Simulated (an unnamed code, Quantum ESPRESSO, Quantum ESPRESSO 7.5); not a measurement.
# Ballistic transmission: Ga chain with a H atom on top of one atom

Wanted: the transmission near the Fermi level and the conductance of this junction: Ga chain with a H atom on top of one atom.

Main program and level: Quantum ESPRESSO 7.5; plane-wave DFT, PBE, GBRV ultrasoft pseudopotentials (cross-check by the unnamed code with PAW datasets).

## (1) The starting structure

The cell holds 12 atoms: 11 Ga and 1 H. Its edges and angles: a = 7.500 Å, b = 7.500 Å, c = 28.050 Å, α = 90.0°, β = 90.0°, γ = 90.0°. Regions: left lead, 5 atoms (5 Ga); channel, 2 atoms (1 Ga and 1 H); right lead, 5 atoms (5 Ga). Vacuum lies along a and b. The structure is stacked along c, and the current runs across the ab planes.

## (2) Ground state

One periodic cell holds a stretch of lead, the junction and more lead; the atoms stay as built.

scf.in

```
&control
  prefix = 'scf'
  outdir = './out'
  pseudo_dir = './pseudo'
  calculation = 'scf'
  tprnfor = .true.
/
&system
  ibrav = 0
  nat = 12
  ntyp = 2
  ecutwfc = 34
  ecutrho = 170
  occupations = 'smearing'
  smearing = 'mv'
  degauss = 0.01
/
&electrons
  conv_thr = 1e-07
  mixing_beta = 0.25
  electron_maxstep = 120
  mixing_mode = 'local-TF'
/
ATOMIC_SPECIES
  Ga  69.7230  ga_pbe_v1.4.uspp.F.UPF
  H   1.0080  h_pbe_v1.4.uspp.F.UPF
CELL_PARAMETERS angstrom
  7.50000000000000 0.00000000000000 0.00000000000000
  0.00000000000000 7.50000000000000 0.00000000000000
  0.00000000000000 0.00000000000000 28.05000000000000
ATOMIC_POSITIONS crystal
  Ga  0.500000000000 0.500000000000 0.000000000000
  Ga  0.500000000000 0.500000000000 0.090909090909
  Ga  0.500000000000 0.500000000000 0.181818181818
  Ga  0.500000000000 0.500000000000 0.272727272727
  Ga  0.500000000000 0.500000000000 0.363636363636
  Ga  0.500000000000 0.500000000000 0.454545454545
  H   0.686653333000 0.500000000000 0.454545454545
  Ga  0.500000000000 0.500000000000 0.545454545455
  Ga  0.500000000000 0.500000000000 0.636363636364
  Ga  0.500000000000 0.500000000000 0.727272727273
  Ga  0.500000000000 0.500000000000 0.818181818182
  Ga  0.500000000000 0.500000000000 0.909090909091
K_POINTS automatic
  1 1 3 0 0 0
```

Command:

```console
> OMP_NUM_THREADS=1 mpirun -n 2 pw.x -nk 1 -in scf.in > scf.out
```

The program printed:

```text
Program PWSCF v.7.5 starts
[citation notice left out]

     Parallel version (MPI & OpenMP), running on       2 processor cores
     Number of MPI processes:                 2
     Threads/MPI process:                     1

     MPI processes distributed on     1 nodes
[...]
Current dimensions of program PWSCF are:
     Max number of different atomic species (ntypx) = 10
     Max number of k-points (npk) =  40000
     Max angular momentum in pseudopotentials (lmaxx) =  4
     Message from routine setup:
     using ibrav=0 with symmetry is DISCOURAGED, use correct ibrav instead

     R & G space division:  proc/nbgrp/npool/nimage =       2
     Subspace diagonalization in iterative solution of the eigenvalue problem:
     a serial algorithm will be used

     Parallelization info
     --------------------
     sticks:   dense  smooth     PW     G-vecs:    dense   smooth      PW
     Min        1354    1088    276               199182   142578   18202
     Max        1355    1089    277               199201   142587   18209
     Sum        2709    2177    553               398383   285165   36411

     Using Slab Decomposition

     bravais-lattice index     =            0
     lattice parameter (alat)  =      14.1729  a.u.
     unit-cell volume          =   10647.6065 (a.u.)^3
     number of atoms/cell      =           12
     number of atomic types    =            2
     number of electrons       =       210.00
     number of Kohn-Sham states=          126
     kinetic-energy cutoff     =      34.0000  Ry
     charge density cutoff     =     170.0000  Ry
     scf convergence threshold =      1.0E-07
     mixing beta               =       0.2500
     number of iterations used =            8  local-TF  mixing
     Exchange-correlation=  SLA  PW   PBX  PBC
                           (   1   4   3   4   0   0   0)

     celldm(1)=  14.172946  celldm(2)=   0.000000  celldm(3)=   0.000000
     celldm(4)=   0.000000  celldm(5)=   0.000000  celldm(6)=   0.000000

     crystal axes: (cart. coord. in units of alat)
               a(1) = (   1.000000   0.000000   0.000000 )
               a(2) = (   0.000000   1.000000   0.000000 )
               a(3) = (   0.000000   0.000000   3.740000 )

     reciprocal axes: (cart. coord. in units 2 pi/alat)
               b(1) = (  1.000000  0.000000  0.000000 )
               b(2) = (  0.000000  1.000000  0.000000 )
               b(3) = (  0.000000  0.000000  0.267380 )

     PseudoPot. # 1 for Ga read from file:
     ./pseudo/ga_pbe_v1.4.uspp.F.UPF
     Pseudo is Ultrasoft + core correction, Zval = 19.0
     Generated by new atomic code, or converted to UPF format
     Using radial grid of  871 points,  6 beta functions with:
                l(1) =   0
                l(2) =   0
                l(3) =   1
                l(4) =   1
                l(5) =   2
                l(6) =   2
     Q(r) pseudized with  8 coefficients,  rinner =    1.250   1.250   1.250
                                                       1.250   1.250

     PseudoPot. # 2 for H  read from file:
     ./pseudo/h_pbe_v1.4.uspp.F.UPF
     Pseudo is Ultrasoft, Zval =  1.0
     Generated by new atomic code, or converted to UPF format
     Using radial grid of  615 points,  2 beta functions with:
                l(1) =   0
                l(2) =   0
     Q(r) pseudized with  8 coefficients,  rinner =    0.700

     atomic species   valence    mass     pseudopotential
     Ga               19.00    69.72300     Ga( 1.00)
     H                 1.00     1.00800     H ( 1.00)

      2 Sym. Ops. (no inversion) found

   Cartesian axes

     site n.     atom                  positions (alat units)
         1        Ga     tau(   1) = (   0.5000000   0.5000000   0.0000000  )
         2        Ga     tau(   2) = (   0.5000000   0.5000000   0.3400000  )
         3        Ga     tau(   3) = (   0.5000000   0.5000000   0.6800000  )
         4        Ga     tau(   4) = (   0.5000000   0.5000000   1.0200000  )
         5        Ga     tau(   5) = (   0.5000000   0.5000000   1.3600000  )
         6        Ga     tau(   6) = (   0.5000000   0.5000000   1.7000000  )
         7        H      tau(   7) = (   0.6866533   0.5000000   1.7000000  )
         8        Ga     tau(   8) = (   0.5000000   0.5000000   2.0400000  )
         9        Ga     tau(   9) = (   0.5000000   0.5000000   2.3800000  )
        10        Ga     tau(  10) = (   0.5000000   0.5000000   2.7200000  )
        11        Ga     tau(  11) = (   0.5000000   0.5000000   3.0600000  )
        12        Ga     tau(  12) = (   0.5000000   0.5000000   3.4000000  )

     number of k points=     2  Marzari-Vanderbilt smearing, width (Ry)=  0.0100
                       cart. coord. in units 2pi/alat
        k(    1) = (   0.0000000   0.0000000   0.0000000), wk =   0.6666667
        k(    2) = (   0.0000000   0.0000000   0.0891266), wk =   1.3333333

     Dense  grid:   398383 G-vectors     FFT dimensions: (  60,  60, 225)

     Smooth grid:   285165 G-vectors     FFT dimensions: (  54,  54, 200)

     Estimated max dynamical RAM per process >     936.77 MB

     Estimated total dynamical RAM >       1.83 GB

     Initial potential from superposition of free atoms

     starting charge     199.0000, renormalised to     210.0000

     negative rho (up, down):  5.796E-03 0.000E+00
     Starting wfcs are  133 randomized atomic wfcs

     total cpu time spent up to now is        9.0 secs

     per-process dynamical memory:   258.8 Mb

     Self-consistent Calculation

     iteration #  1     ecut=    34.00 Ry     beta= 0.25
     Davidson diagonalization with overlap
     ethr =  1.00E-02,  avg # of iterations = 10.5

     negative rho (up, down):  1.131E-01 0.000E+00

     total cpu time spent up to now is       48.9 secs

     total energy              =   -4552.60930081 Ry
     estimated scf accuracy    <     258.81637128 Ry

     iteration #  2     ecut=    34.00 Ry     beta= 0.25
[...]
negative rho (up, down):  1.935E-01 0.000E+00

[...]
total energy              =   -4569.74782094 Ry
     estimated scf accuracy    <      14.54058286 Ry

     iteration #  3     ecut=    34.00 Ry     beta= 0.25
[...]
negative rho (up, down):  3.310E-01 0.000E+00

[...]
total energy              =   -4568.85384275 Ry
     estimated scf accuracy    <       5.22597801 Ry

     iteration #  4     ecut=    34.00 Ry     beta= 0.25
[...]
negative rho (up, down):  5.787E-01 0.000E+00

[...]
total energy              =   -4568.55493267 Ry
     estimated scf accuracy    <       1.39411709 Ry

     iteration #  5     ecut=    34.00 Ry     beta= 0.25
[...]
negative rho (up, down):  5.257E-01 0.000E+00

[...]
total energy              =   -4568.83198680 Ry
     estimated scf accuracy    <       0.29941505 Ry

     iteration #  6     ecut=    34.00 Ry     beta= 0.25
[...]
negative rho (up, down):  3.150E-01 0.000E+00

[...]
total energy              =   -4568.77553376 Ry
     estimated scf accuracy    <       0.10640569 Ry

     iteration #  7     ecut=    34.00 Ry     beta= 0.25
[...]
negative rho (up, down):  2.857E-01 0.000E+00

[...]
total energy              =   -4568.78938659 Ry
     estimated scf accuracy    <       0.10771268 Ry

     iteration #  8     ecut=    34.00 Ry     beta= 0.25
[...]
negative rho (up, down):  9.672E-02 0.000E+00

[...]
total energy              =   -4568.78750978 Ry
     estimated scf accuracy    <       0.01792108 Ry

     iteration #  9     ecut=    34.00 Ry     beta= 0.25
[...]
negative rho (up, down):  3.245E-02 0.000E+00

[...]
total energy              =   -4568.78694124 Ry
     estimated scf accuracy    <       0.00781842 Ry

     iteration # 10     ecut=    34.00 Ry     beta= 0.25
[...]
negative rho (up, down):  1.707E-02 0.000E+00

[...]
total energy              =   -4568.78558874 Ry
     estimated scf accuracy    <       0.00255621 Ry

     iteration # 11     ecut=    34.00 Ry     beta= 0.25
[...]
negative rho (up, down):  3.295E-03 0.000E+00

[...]
total energy              =   -4568.78558509 Ry
     estimated scf accuracy    <       0.00029172 Ry

     iteration # 12     ecut=    34.00 Ry     beta= 0.25
[...]
negative rho (up, down):  7.029E-04 0.000E+00

[...]
total energy              =   -4568.78561371 Ry
     estimated scf accuracy    <       0.00011752 Ry

     iteration # 13     ecut=    34.00 Ry     beta= 0.25
[...]
negative rho (up, down):  1.669E-04 0.000E+00

[...]
total energy              =   -4568.78563769 Ry
     estimated scf accuracy    <       0.00005063 Ry

     iteration # 14     ecut=    34.00 Ry     beta= 0.25
[...]
negative rho (up, down):  1.454E-04 0.000E+00

[...]
total energy              =   -4568.78563945 Ry
     estimated scf accuracy    <       0.00000562 Ry

     iteration # 15     ecut=    34.00 Ry     beta= 0.25
[...]
negative rho (up, down):  1.630E-04 0.000E+00

[...]
total energy              =   -4568.78564145 Ry
     estimated scf accuracy    <       0.00000111 Ry

     iteration # 16     ecut=    34.00 Ry     beta= 0.25
[...]
negative rho (up, down):  1.922E-04 0.000E+00

[...]
total energy              =   -4568.78564172 Ry
     estimated scf accuracy    <       0.00000016 Ry

     iteration # 17     ecut=    34.00 Ry     beta= 0.25
[...]
negative rho (up, down):  1.973E-04 0.000E+00

[...]
End of self-consistent calculation

          k = 0.0000 0.0000 0.0000 ( 35619 PWs)   bands (ev):

   -96.6740 -96.6739 -96.6329 -96.6328 -96.5564 -96.5563 -96.5248 -96.5247
   -96.4948 -96.4948 -96.4601 -96.4594 -96.4559 -96.4552 -96.4387 -96.4386
   -96.4381 -96.4381 -96.4308 -96.4307 -96.4141 -96.4141 -96.4139 -96.4139
   -96.3987 -96.3901 -96.3709 -96.3706 -96.3481 -96.3481 -96.0579 -95.9720
   -95.9124 -17.1488 -17.1098 -17.0695 -16.9983 -16.9936 -16.9887 -16.9873
   -16.9772 -16.9664 -16.9553 -16.9531 -16.9425 -16.8980 -16.8706 -16.8673
   -16.8388 -16.8353 -16.8350 -16.8350 -16.8348 -16.8309 -16.8162 -16.8011
   -16.7934 -16.7932 -16.7844 -16.7782 -16.7767 -16.7760 -16.7686 -16.7587
   -16.7586 -16.7557 -16.7556 -16.7319 -16.7315 -16.7314 -16.7313 -16.7226
   -16.7175 -16.7106 -16.6694 -16.6668 -16.6133 -16.6131 -16.6005 -16.5965
   -16.5938 -16.5222 -16.5091 -16.4650 -16.3471 -16.3249 -16.3141 -16.2507
    -9.4435  -8.9548  -8.8786  -8.4832  -8.3505  -7.5978  -7.3842  -6.3024
    -6.0201  -4.7005  -4.2452  -3.3554  -2.0631  -2.0051  -1.9746  -1.8836
    -1.7977  -1.7850  -1.7604  -1.4546  -1.2018  -1.2011  -1.1290  -0.5794
    -0.2071  -0.2060  -0.1727   0.3792   0.5032   0.7667   0.8982   1.0664
     1.0769   1.0872   1.1010   1.1141   1.6396   1.6510

          k = 0.0000 0.0000 0.0891 ( 35658 PWs)   bands (ev):

   -96.6740 -96.6739 -96.6329 -96.6329 -96.5564 -96.5563 -96.5248 -96.5248
   -96.4948 -96.4948 -96.4601 -96.4594 -96.4559 -96.4552 -96.4387 -96.4386
   -96.4381 -96.4381 -96.4308 -96.4307 -96.4141 -96.4141 -96.4139 -96.4139
   -96.3987 -96.3901 -96.3709 -96.3706 -96.3481 -96.3481 -96.0579 -95.9720
   -95.9124 -17.1470 -17.1164 -17.0598 -16.9982 -16.9942 -16.9887 -16.9873
   -16.9807 -16.9700 -16.9623 -16.9531 -16.9424 -16.8787 -16.8709 -16.8676
   -16.8382 -16.8352 -16.8350 -16.8349 -16.8348 -16.8296 -16.8180 -16.8034
   -16.8011 -16.7934 -16.7933 -16.7779 -16.7767 -16.7757 -16.7668 -16.7587
   -16.7586 -16.7557 -16.7556 -16.7318 -16.7315 -16.7314 -16.7313 -16.7229
   -16.7184 -16.6979 -16.6692 -16.6664 -16.6133 -16.6133 -16.6075 -16.5964
   -16.5939 -16.5189 -16.5087 -16.4662 -16.3471 -16.3249 -16.3141 -16.2507
    -9.4433  -8.9842  -8.8008  -8.6273  -8.1704  -7.8310  -7.1116  -6.6298
    -5.6632  -5.0412  -4.0057  -3.2397  -2.6756  -1.9521  -1.9207  -1.8849
    -1.7654  -1.6201  -1.5481  -1.4061  -1.2759  -1.0670  -0.8794  -0.7116
    -0.5520  -0.3991  -0.0218   0.2101   0.4687   0.6428   0.9155   0.9776
     1.1761   1.2376   1.4193   1.4840   1.8342   1.9195

     the Fermi energy is    -1.7575 ev

!    total energy              =   -4568.78564172 Ry
     estimated scf accuracy    <       0.00000005 Ry
     smearing contrib. (-TS)   =       0.00243287 Ry
     internal energy E=F+TS    =   -4568.78807459 Ry

     The total energy is F=E-TS. E is the sum of the following terms:
     one-electron contribution =   -6912.08403460 Ry
     hartree contribution      =    3441.53680704 Ry
     xc contribution           =    -532.61439186 Ry
     ewald contribution        =    -565.62645518 Ry

     convergence has been achieved in  17 iterations

     negative rho (up, down):  1.973E-04 0.000E+00

     Forces acting on atoms (cartesian axes, Ry/au):

     atom    1 type  1   force =    -0.00052948    0.00000000    0.00091706
     atom    2 type  1   force =     0.00068963    0.00000000    0.00236542
     atom    3 type  1   force =     0.00148940    0.00000000    0.00081306
     atom    4 type  1   force =    -0.00502124    0.00000000   -0.00927126
     atom    5 type  1   force =     0.00041246    0.00000000    0.01230959
     atom    6 type  1   force =    -0.14953693    0.00000000    0.00001819
     atom    7 type  2   force =     0.15545047    0.00000000   -0.00000597
     atom    8 type  1   force =     0.00041778    0.00000000   -0.01234074
     atom    9 type  1   force =    -0.00501674    0.00000000    0.00928501
     atom   10 type  1   force =     0.00148925    0.00000000   -0.00081529
     atom   11 type  1   force =     0.00068502    0.00000000   -0.00233830
     atom   12 type  1   force =    -0.00052964    0.00000000   -0.00093676

     Total force =     0.216963     Total SCF correction =     0.000595

[...]
=------------------------------------------------------------------------------=
   JOB DONE.
=------------------------------------------------------------------------------=
```

The job ended after 8 min (2 MPI ranks of Arm Neoverse N1, shared host; peak memory 1.9 GiB).

This step gave:

| Quantity | Value |
| --- | --- |
| free energy | -62161.4954 eV |
| Fermi energy | -1.758 eV |

The program's own clock; routines nest. Time by routine:

| routine | wall time (s) | calls |
| --- | --- | --- |
| PWSCF | 479.3 | 1 |
| electrons | 465.7 | 1 |
| c_bands | 349.8 | 17 |
| cegterg | 345.2 | 34 |
| h_psi | 204.5 | 183 |
| fftw | 172.9 | 27030 |
| vloc_psi | 154.9 | 183 |
| sum_band | 61.33 | 17 |
| calbec | 35.23 | 225 |
| mix_rho | 29.4 | 17 |
| h_psi:calbec | 24.17 | 183 |
| add_vuspsi | 24.11 | 183 |
| s_psi | 24.04 | 183 |
| newd | 21.99 | 18 |

The run needed 17 iterations to bring the estimated error under 1e-07 Ry; the largest force on any atom, held or free, is 4.00 eV/Å.

(Part 1 of 5 ends here.)

[Logs are printed without paths, hosts, clocks, repeated set-up lines and the standing remarks that a program may print on its own settings, such as how far it seeks lower states.]

[Hosts, paths, dates, database ids (printed as entryN), source tags and the programs' standing remarks are cut or masked in the printed files.]

[Maps of the electrostatic potential energy from the unnamed code leave out the sawtooth potential of an applied field or a dipole correction, so their vacuum need not be flat; planar profiles and work functions include it.]
